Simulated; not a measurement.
Relaxed bulk GdIn, space group Pm-3m (No. 221):

```cif
data_structure
_symmetry_space_group_name_H-M 'P 1'
_symmetry_Int_Tables_number 1
_cell_length_a 3.8125
_cell_length_b 3.8125
_cell_length_c 3.8125
_cell_angle_alpha 90.000
_cell_angle_beta 90.000
_cell_angle_gamma 90.000
_cell_volume 55.41
loop_
_atom_site_label
_atom_site_type_symbol
_atom_site_fract_x
_atom_site_fract_y
_atom_site_fract_z
_atom_site_occupancy
Gd1 Gd 0.00000 0.00000 0.00000 1
In1 In 0.50000 0.50000 0.50000 1
```

Miller indices refer to the conventional cell of Pm-3m (No. 221), a = 3.812 Å, b = 3.812 Å, c = 3.812 Å, α = 90.00°, β = 90.00°, γ = 90.00°.

The (110) slab of 4 planes, 8.1 Å thick with 15 Å of vacuum as cut; outer planes GdIn (top) and GdIn (bottom).

Level of theory: DFT PBE, scalar-relativistic, plane waves, PAW. Plane waves to 420 eV, a k mesh through Γ of 9×7×1 on the computed 8-atom cell and Gaussian smearing (0.10 eV); collinear spin with starting moments 7.8 0.0 7.8 0.0 7.8 0.0 7.8 0.0 μB; the SCF started from the saved density, moments and f occupations of an earlier run in this study. The cell repeats along c with a dipole correction in the vacuum.

Results for the relaxed slab:

```
Surface energy (mean of both faces)                           : 0.82 J/m²
Work function                                                 : 3.46 eV
Spin moments in spheres of the Gd atoms (bottom, middle, top) : 7.08, 7.09, 7.08 μB
```

Relaxation lowers the energy by 0.007 J/m² a face; the largest move is 0.080 Å.

```csv
plane (bottom to top),atoms,"spacing to next, bulk (Å)",relaxed (Å),change (%),rumpling (Å)
1,GdIn,2.696,2.723,+1.0,0.029
2,GdIn,2.696,2.712,+0.6,0.144
3,GdIn,2.696,2.723,+1.0,0.144
4,GdIn,,,,0.029
```

Slabs this thin can still miss converged surface energies by a few hundredths of a J/m² and work functions by about a tenth of an eV.

The state reached may not be the lowest one. Spin-orbit coupling is left out, which matters for the bands of heavy elements. Without a Hubbard U the f levels lie too near the Fermi level, so gaps, band edges and the localisation of f electrons are unreliable. The CsCl structure is a prototype's; whether GdIn takes it wasn't checked.

γ = (E_slab − N·E_bulk)/2A = 2.106 eV / (2 × 20.56 Å²) = 51.2 meV/Å² = 0.82 J/m², with N = 8 atoms. The cut crosses 4 bonds a cell (neighbours within 10 % of the shortest distances), so each costs 0.53 eV on this count. The top plane, flat in the bulk, buckles with Gd 0.03 Å above In.

Wall-clock times, where recorded: PBE cell relaxation (2 atoms), 12 s; PBE single point (2 runs, 2 to 8 atoms), 14 to 73 s each; PBE relaxation (8 atoms), 3.3 min. They ran on 4 threads of Intel Xeon Platinum 8375C (Ice Lake). Launch command: `dft run input.yaml --threads 4 --pin off --max-ram 10240MiB --backend cpu --events-out ev --progress --plain --runs-dir out`. Each time covers all that its run computed. The hosts were shared with other jobs. The program was a development build.
